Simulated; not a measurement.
YC2: from a guess to a relaxed structure

Level of theory: DFT PBE, scalar-relativistic, plane waves, PAW. Cutoff 420 eV, Gaussian smearing, Γ-centred meshes. Cell and atoms relax first on a coarse mesh, the cell is then made exact in the group found at 0.06 to 0.08 Å, and last on a converged mesh; the steps can't lower the symmetry of their start. No spin polarisation.

A trial structure of YC2 was built thus: random cell by space group and Wyckoff sites (P6_3/mmc, No. 194). Its size is a rough estimate.

```yaml
crystal:
  lattice:
    - [4.53065, 0.00000, 0.00000]
    - [-2.26533, 3.92366, 0.00000]
    - [0.00000, 0.00000, 5.85296]
  atoms:
    - { symbol: Y, position: [0.33333, 0.66667, 0.75000] }
    - { symbol: Y, position: [0.66667, 0.33333, 0.25000] }
    - { symbol: C, position: [0.33333, 0.66667, 0.07573] }
    - { symbol: C, position: [0.66667, 0.33333, 0.57573] }
    - { symbol: C, position: [0.66667, 0.33333, 0.92427] }
    - { symbol: C, position: [0.33333, 0.66667, 0.42427] }
```

Energies over the elements count from the elements' standard structures at the same level, with no fitted energy shifts.

Question: Describe the relaxed structure.

Answer: The symmetry stays P6_3/mmc (No. 194). The volume per atom shrinks by 3.9 %, from 17.3 to 16.7 Å³. The shortest distance goes from 1.91 Å (Y–C) to 1.31 Å (C–C). Conventional cell: a = 4.330 Å, c = 6.154 Å. Around Y lie 2 C at 2.42 Å and 6 C at 2.58 Å; around C lie 1 C at 1.31 Å, 1 Y at 2.42 Å and 3 Y at 2.58 Å.

```cif
data_structure
_symmetry_space_group_name_H-M 'P 1'
_symmetry_Int_Tables_number 1
_cell_length_a 4.3304
_cell_length_b 4.3304
_cell_length_c 6.1537
_cell_angle_alpha 90.000
_cell_angle_beta 90.000
_cell_angle_gamma 120.000
_cell_volume 99.94
loop_
_atom_site_label
_atom_site_type_symbol
_atom_site_fract_x
_atom_site_fract_y
_atom_site_fract_z
_atom_site_occupancy
Y1 Y 0.33333 0.66667 0.75000 1
Y2 Y 0.66667 0.33333 0.25000 1
C1 C 0.33333 0.66667 0.14393 1
C2 C 0.66667 0.33333 0.64393 1
C3 C 0.66667 0.33333 0.85607 1
C4 C 0.33333 0.66667 0.35607 1
```

Question: How does it come out in energy, and is it a metal?

Answer:

- Formation energy: −0.10 eV/atom
- Gap on the 12×12×6 mesh of the 6-atom cell: 0 eV (a metal)

The last run used Gaussian smearing of 0.10 eV. The reference form of C is held partly by dispersion forces, which this level lacks. A structure relaxed within its symmetry needn't be a true minimum. Another cell of the same search, in I4/mmm, lies 108 meV/atom lower, so this cell isn't the stable form at this level.

Wall times, where recorded: PBE single point (2 runs, 6 atoms), 11 s each; PBE cell relaxation (3 runs, 3 to 6 atoms), 14 to 41 s each. They ran on one thread of Intel Xeon Platinum 8488C (Sapphire Rapids). Launch command: `dft run input.yaml --threads 1 --pin off --max-ram 2560MiB --backend cpu --events-out ev --progress --plain --runs-dir out`. This isn't a like-for-like benchmark. The hosts were shared with other jobs. The program was a development build.
